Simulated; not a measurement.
GaSe as a GaSe-type monolayer was relaxed with 5 functionals, cell and atoms free, the symmetry of the start kept (meshes: PBE 12×12×1, r2SCAN 12×12×1, PBEsol 12×12×1, LDA 12×12×1, HSE06 6×6×1). Spin-unpolarised throughout. Whether this structure exists isn't addressed.

The LDA result:
```
Ga Se
1.0
     3.70357    0.00000    0.00000
    -1.85178    3.20738    0.00000
     0.00000    0.00000   32.63371
Ga Se
2 2
Direct
  0.33333 0.66667 0.37388
  0.33333 0.66667 0.30027
  0.66667 0.33333 0.40952
  0.66667 0.33333 0.26463
```
The sheet repeats along a and b alone.

In-plane lattice: a = 3.704 Å, b = 3.704 Å, γ = 120.0°; thickness between the outer nuclei 4.73 Å. Around Ga lie 1 Ga at 2.40 Å and 3 Se at 2.43 Å; around Se lie 3 Ga at 2.43 Å.

(1) How does the cell change with PBE?

(2) What lattice does r2SCAN give?

(3) Held at the r2SCAN cell, what mean stress do LDA and PBE find, and does its sign point to their own minimum?

## Answers

(1) a = 3.814 Å; the area differs by +6.1 % from LDA's. Around Ga lie 1 Ga at 2.47 Å and 3 Se at 2.49 Å; around Se lie 3 Ga at 2.49 Å.

(2) a = 3.769 Å; the area differs by +3.6 % from LDA's. Ga is surrounded by 1 Ga at 2.44 Å and 3 Se at 2.46 Å; Se is surrounded by 3 Ga at 2.46 Å.

(3) Yes. LDA -2.02 N/m, and its relaxed area is -3.4 % from r2SCAN's; PBE +1.76 N/m, and its relaxed area is +2.4 % from r2SCAN's. Compression counts positive, so a positive stress asks for a larger cell.
